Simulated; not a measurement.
BaSrO2 as one 4-atom ordering (R-3m) on the rocksalt lattice at its r2SCAN geometry, run in a PAW code at 3 levels of theory. No magnetic order. The prototype was imposed, so other structures may be more stable.

The PBE+SOC input:
```yaml
crystal:
  lattice:
    - [1.8879223841, 1.0899924966, 6.2066652949]
    - [-1.8879223841, 1.0899924966, 6.2066652949]
    - [0.0, -2.1799849933, 6.2066652949]
  atoms:
    - { symbol: Sr, position: [1.0, 0.0, 0.0] }
    - { symbol: Ba, position: [0.5, 0.5, 0.5] }
    - { symbol: O, position: [0.2551846626, 0.2551846626, 0.2551846626] }
    - { symbol: O, position: [0.7448153374, 0.7448153374, 0.7448153374] }
kpoints:
  mp_grid: { grid: [8, 8, 8] }
  band_path:
    path:
      - [0.0, 0.0, 0.0]
      - [0.5, 0.5, 0.5]
      - [0.8127725761, 0.1872274239, 0.5]
      - [0.5, -0.1872274239, 0.1872274239]
      - [0.5, 0.0, 0.0]
      - [0.343613712, -0.343613712, 0.0]
      - [0.656386288, 0.0, 0.343613712]
      - [0.5, 0.0, 0.5]
      - [0.0, 0.5, 0.5]
    npoints: 1
hamiltonian:
  xc: pbe
scf:
  occupations: { method: fixed }
  n_extra_bands: 10
magnetization:
  noncollinear: true
  spin_orbit: true
output:
  forces: true
  stress: true
  eigenvalues: true
  write_density: true
  write_potential: true
  elf: true
  volumetric_format: npy
```

Main results, then, where recorded, the levels near the gap in eV from the Fermi energy (columns number the bands from 0), one row a point of the path (Γ, T, H₂, H₀, L, S₀, S₂, F, F):
```
Crystal: 4 atoms, lattice volume = 76.633 Å³
Symmetry: 12 space group operations + 12 with time reversal
Magnetic group: BNS 166.98 (UNI 1328)
```
```
Basis set: ecut = 420 eV, 1491 PW (Γ), FFT grids on a1−a2, a2, −a2+a3
k-points: 65 of 512
SCF converged after 8 iterations
Free energy (F): -10639.460730 eV
Fermi energy:    8.173950 eV
--- Forces (eV/Å), atoms counted from 1 ---
  atom   1  Sr      0.00000      0.00000      0.00000
  atom   2  Ba      0.00000      0.00000      0.00000
  atom   3  O       0.00000      0.00000    -0.03840
  atom   4  O       0.00000      0.00000      0.03840
--- Stress (GPa, compression-positive) ---
        1.477027       0.000000       0.000000
        0.000000       1.477027       0.000000
        0.000000       0.000000       1.372814
  P = ⅓ Tr σ = 1.4423 GPa (14.423 kbar)
```
```tsv
band_22	band_23	band_24	band_25	band_26	band_27	band_28	band_29	band_30	band_31	band_32	band_33	band_34	band_35	band_36	band_37
-1.184	-1.184	-1.173	-1.173	-0.196	-0.196	-0.119	-0.119	-0.099	-0.099	3.819	3.819	4.962	4.962	5.450	5.450
-1.004	-1.004	-0.762	-0.762	-0.724	-0.724	-0.685	-0.685	-0.664	-0.664	4.601	4.601	5.654	5.654	6.019	6.019
-1.124	-1.124	-0.903	-0.903	-0.576	-0.576	-0.364	-0.364	-0.262	-0.262	4.677	4.677	5.119	5.119	6.175	6.175
-1.124	-1.124	-0.903	-0.903	-0.576	-0.576	-0.364	-0.364	-0.262	-0.262	4.677	4.677	5.119	5.119	6.175	6.175
-0.976	-0.976	-0.968	-0.968	-0.738	-0.738	-0.529	-0.529	-0.292	-0.292	3.692	3.692	4.934	4.934	6.905	6.905
-1.126	-1.126	-0.910	-0.910	-0.558	-0.558	-0.361	-0.361	-0.208	-0.208	4.717	4.717	5.586	5.586	5.631	5.631
-1.126	-1.126	-0.910	-0.910	-0.558	-0.558	-0.361	-0.361	-0.208	-0.208	4.717	4.717	5.586	5.586	5.631	5.631
-1.223	-1.223	-1.178	-1.178	-0.208	-0.208	-0.037	-0.037	0.000	0.000	2.596	2.596	5.894	5.894	6.831	6.831
-1.223	-1.223	-1.178	-1.178	-0.208	-0.208	-0.037	-0.037	0.000	0.000	2.596	2.596	5.894	5.894	6.831	6.831
```

The PBE+SOC gap is direct at F: 2.60 eV.

Task: Another run on the same cell gave
```
Basis set: ecut = 500 eV, 1919 PW (Γ), FFT grids on a1−a3, a2−a3, a3
k-points: 65 of 512
SCF converged after 7 iterations
Free energy (F): -10662.925674 eV
Fermi energy:    7.844442 eV
--- Forces (eV/Å), atoms counted from 1 ---
  atom   1  Sr      0.00000      0.00000      0.00000
  atom   2  Ba      0.00000      0.00000      0.00000
  atom   3  O       0.00000      0.00000      0.00453
  atom   4  O       0.00000      0.00000    -0.00453
--- Stress (GPa, compression-positive) ---
        0.010851       0.000000       0.000000
        0.000000       0.010851       0.000000
        0.000000       0.000000       0.023504
  P = ⅓ Tr σ = 0.0151 GPa (0.151 kbar)
```
```tsv
band_11	band_12	band_13	band_14	band_15	band_16	band_17	band_18
-1.134	-1.134	-0.106	-0.106	-0.079	4.492	5.467	6.017
-0.907	-0.697	-0.697	-0.630	-0.630	5.078	6.198	6.681
-1.053	-0.859	-0.494	-0.309	-0.232	5.149	5.626	6.694
-1.053	-0.859	-0.494	-0.309	-0.232	5.149	5.626	6.694
-0.904	-0.893	-0.698	-0.477	-0.244	4.115	5.478	7.508
-1.056	-0.867	-0.471	-0.316	-0.170	5.195	6.085	6.158
-1.056	-0.867	-0.471	-0.316	-0.170	5.195	6.085	6.158
-1.176	-1.134	-0.057	-0.032	0.000	3.031	6.431	7.516
-1.176	-1.134	-0.057	-0.032	0.000	3.031	6.431	7.516
```
Which level of theory gave it?

Result: It is r2SCAN, on 8×8×8; the blocks that differ from the first input, but for the band path:
```yaml
hamiltonian:
  xc: r2scan
scf:
  occupations: { method: fixed }
  n_extra_bands: 5
```
(magnetization left out)
With r2SCAN the gap is 3.03 eV and direct, at F. The mean stress is close to zero (0.02 GPa).

PBE0. Against the first input these blocks differ (the band path and keys that only write files left aside):
```yaml
kpoints:
  mp_grid: { grid: [6, 6, 6] }
hamiltonian:
  xc: pbe0
scf:
  occupations: { method: fixed }
  n_extra_bands: 5
```
(magnetization left out)

```
Basis set: ecut = 420 eV, 1491 PW (Γ), FFT grids on a1−a3, a2−a3, a3
k-points: 32 of 216
hybrid outer 1: dexx = +1.780e-2 eV, tail = 2.27e-5 eV
hybrid outer 2: dexx = +3.630e-7 eV, tail = 1.16e-8 eV, Δε = 1.15e-3 eV, ΔF = 9.40e-4 eV/Å
hybrid SCF converged: 2 outer / 12 inner (+2 warm-up)
Free energy (F): -10639.959054 eV
Fermi energy:    6.719710 eV
--- Forces (eV/Å), atoms counted from 1 ---
  atom   1  Sr      0.00000      0.00000      0.00000
  atom   2  Ba      0.00000      0.00000      0.00000
  atom   3  O       0.00000      0.00000    -0.05729
  atom   4  O       0.00000      0.00000      0.05729
--- Stress (GPa, compression-positive) ---
       -0.415634       0.000000       0.000000
        0.000000      -0.415634       0.000000
        0.000000       0.000000      -0.520854
  P = ⅓ Tr σ = -0.4507 GPa (-4.507 kbar)
```
```tsv
band_11	band_12	band_13	band_14	band_15	band_16	band_17	band_18
-1.224	-1.224	-0.102	-0.102	-0.073	5.985	7.246	7.812
-0.983	-0.742	-0.742	-0.675	-0.675	6.825	8.057	8.264
-1.147	-0.932	-0.536	-0.332	-0.251	6.944	7.418	8.540
-1.147	-0.932	-0.536	-0.332	-0.251	6.944	7.418	8.540
-0.973	-0.966	-0.758	-0.507	-0.261	5.854	7.280	9.262
-1.149	-0.940	-0.510	-0.338	-0.188	6.987	7.901	7.982
-1.149	-0.940	-0.510	-0.338	-0.188	6.987	7.901	7.982
-1.271	-1.224	-0.076	-0.033	0.000	4.734	8.287	9.249
-1.271	-1.224	-0.076	-0.033	0.000	4.734	8.287	9.249
```

With PBE0 the gap is 4.73 eV and direct, at F. The mean pressure at these positions is -0.5 GPa, compression counted positive. The stress of a hybrid is loosely converged here.

Small level splittings and stresses of the hybrids carry the error of their coarser meshes.

Totals of different functionals, or with and without spin-orbit coupling, can't be compared.

Only the levels marked +SOC include spin-orbit coupling.

Timing: 6 timed runs behind this (inputs of 4 atoms) took 6 s to 4.4 min of wall time each (median 34 s), on 2 threads of Arm Neoverse V1. For example: PBE band structure, 6 s; r2SCAN single point, 11 s; PBE relaxation, 30 s; r2SCAN relaxation, 38 s; PBE0 single point, 4.4 min. Launch command: `dft run input.yaml --threads 2 --pin off --max-ram 2211MiB --backend cpu --events-out ev --progress --plain --runs-dir out`. This isn't a like-for-like benchmark. The hosts were shared, so the times are rough. The program was a development build.
